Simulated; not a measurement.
PdS, one cell by several methods

```xyz
4
Lattice="3.6582 0.0000 0.0000 -1.8291 3.1681 0.0000 0.0000 0.0000 6.7937" Properties=species:S:1:pos:R:3 pbc="T T T"
Pd    0.0000    2.1121    0.0915
Pd    1.8291    1.0560    3.4883
S     0.0000    2.1121    2.4629
S     1.8291    1.0560    5.8598
```

Atom numbers follow the list: Pd1, Pd2, S3, S4.

The cell was built from the wurtzite type and relaxed in the same program, and has space group P6_3mc; it needn't be a known or the stable phase.

Spin polarisation is left out, and whether a magnetic state lies lower isn't shown here.

Methods: DFT, PBE, PAW with the program's default frozen-core files, scalar-relativistic; DFT, PBE, all-electron PAW with datasets made for the crystal, scalar-relativistic; DFT, PBE, all-electron LAPW, scalar-relativistic.

For PAW: a Γ-centred 12×12×7 k mesh, Fermi–Dirac smearing of 0.05 eV, cutoff 420 eV, no spin polarisation. The crystal-made all-electron datasets (AE datasets) take a cutoff of 300 eV at this cell. LAPW targets a basis error of 1 meV/atom. The runs share mesh, smearing and spin set-up. Plane-wave (PAW) pressures include the program's estimate of the Pulay term.

Stress and pressure are positive in compression.

Spin–orbit coupling is left out, which moves gradients at and beside heavy atoms by some per cent and at worst by a factor of two.

In a metal, gradients converge slowly with the k mesh: the values move by tens of per cent from one mesh to another, at times in sign, so only the comparison on one mesh counts.

Levels count from the Fermi level.

```json
{"quantity": "pressure (GPa)", "PAW": "0.01", "AE datasets": "0.04", "LAPW": "0.05"}
{"quantity": "highest filled level at Γ (eV)", "PAW": "-2.714", "AE datasets": "-2.714", "LAPW": "-2.714"}
{"quantity": "lowest empty level at Γ (eV)", "PAW": "0.491", "AE datasets": "0.491", "LAPW": "0.491"}
{"quantity": "highest filled level at A (eV)", "PAW": "-1.001", "AE datasets": "-1.001", "LAPW": "-1.001"}
{"quantity": "lowest empty level at A (eV)", "PAW": "1.114", "AE datasets": "1.113", "LAPW": "1.113"}
{"quantity": "highest filled level at L (eV)", "PAW": "-0.027", "AE datasets": "-0.026", "LAPW": "-0.026"}
{"quantity": "lowest empty level at L (eV)", "PAW": "4.616", "AE datasets": "4.616", "LAPW": "4.616"}
{"quantity": "field gradient Vzz at Pd1 (10²¹ V/m²)", "PAW": "-5.47", "AE datasets": "-5.35", "LAPW": "–"}
{"quantity": "field gradient Vzz at S3 (10²¹ V/m²)", "PAW": "-2.35", "AE datasets": "-2.36", "LAPW": "–"}
```

PAW's pressure differs from the LAPW value by -0.04 GPa. Datasets made for the crystal and LAPW share parts of one code, so their agreement isn't an independent check.

Run times: 3 timed runs behind this (inputs of 4 atoms) needed 60 s to 4 min of wall time each, on one thread (processor not recorded). The program was a development build.
